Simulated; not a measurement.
# Calculated with an electronic-structure code: Nb$_{3}$Rh, single run

Run with:

```bash
dft run input.yaml --threads 1 --pin off --max-ram 2560MiB --backend cpu --events-out ev --progress --plain --runs-dir out
```

Input:

```yaml
crystal:
  lattice:
    - [5.091439, 0.0, 0.0]
    - [0.0, 5.091439, 0.0]
    - [0.0, 0.0, 5.091439]
  atoms:
    - { symbol: Rh, position: [0.0, 0.0, 0.0] }
    - { symbol: Rh, position: [0.5, 0.5, 0.5] }
    - { symbol: Nb, position: [0.25, 0.0, 0.5] }
    - { symbol: Nb, position: [0.5, 0.75, 0.0] }
    - { symbol: Nb, position: [0.75, 0.0, 0.5] }
    - { symbol: Nb, position: [0.5, 0.25, 0.0] }
    - { symbol: Nb, position: [0.0, 0.5, 0.75] }
    - { symbol: Nb, position: [0.0, 0.5, 0.25] }
  symmetry: { tolerance: 0.0003 }
kpoints:
  mp_grid: { grid: [4, 3, 5], shift: [0, 0, 0] }
magnetization:
  spin_polarized: false
scf:
  occupations: { method: fermi_dirac }
  max_iter: 80
hamiltonian:
  pseudopotentials: { kind: paw }
  xc: pbesol
basis:
  ecutwfc: 420
output:
  forces: true
  stress: true
  eigenvalues: true
```

Origin of the cell: a known structure type with other elements, at an estimated volume, so it need not be a known compound.

The smearing width isn't typed, so it takes its default of 0.1 eV.

Output (shortened):

```
SCF iter   1: F=—  HF=-39652.601082 eV  Δρ=1.78e-2  dr2=5.73e-1  defer=1
SCF iter   2: F=—  HF=-39652.547853 eV  Δρ=7.41e-3  dr2=9.94e-2
SCF iter   3: F=—  HF=-39652.534798 eV  Δρ=1.22e-3  dr2=1.34e-3
SCF iter   4: F=—  HF=-39652.534683 eV  Δρ=1.60e-4  dr2=2.81e-5
SCF iter   5: F=—  HF=-39652.534706 eV  Δρ=4.63e-5  dr2=3.50e-6
SCF iter   6: F=-39652.534705 eV  HF=-39652.534705 eV  Δρ=7.53e-6  dr2=6.44e-8
SCF 1 converged in 6 iterations: F = -39652.534705 eV  dr2 = 6.44e-8
SCF converged after 6 iterations
Free energy (F): -39652.534705 eV
Harris-Foulkes:  -39652.534705 eV  (|F-HF|=3.34e-8)
Internal energy: -39652.317880 eV  (E = F + TS)
E sigma→0 (E₀):  -39652.426293 eV
Entropy (-TS):   -0.216825 eV (-27.103 meV/atom)
[… 21 lines left out …]
  atom   4  Nb     0.000000     0.047974     0.000000
  atom   5  Nb     0.015820     0.000000     0.000000
  atom   6  Nb     0.000000    -0.047974     0.000000
  atom   7  Nb     0.000000     0.000000    -0.112637
  atom   8  Nb     0.000000     0.000000     0.112637
  max |Σ_I F_I| component: 1.39e-17 eV/Å
--- Stress (GPa, compression-positive) ---
        1.025398       0.000000       0.000000
        0.000000       2.887537       0.000000
        0.000000       0.000000       2.993062
  P = ⅓ Tr σ = 2.3020 GPa (23.020 kbar)
```

Task: Why shouldn't this run be trusted?

Result: It holds a mesh that breaks the symmetry: `kpoints.mp_grid.grid` typed as [4, 3, 5]. Self-consistency was reached. Its numbers aren't properties of the system.

It ran for 9.8 s on 1 thread of Arm Neoverse V1 (shared host), peak memory 0.43 GiB, from the program's own first density.
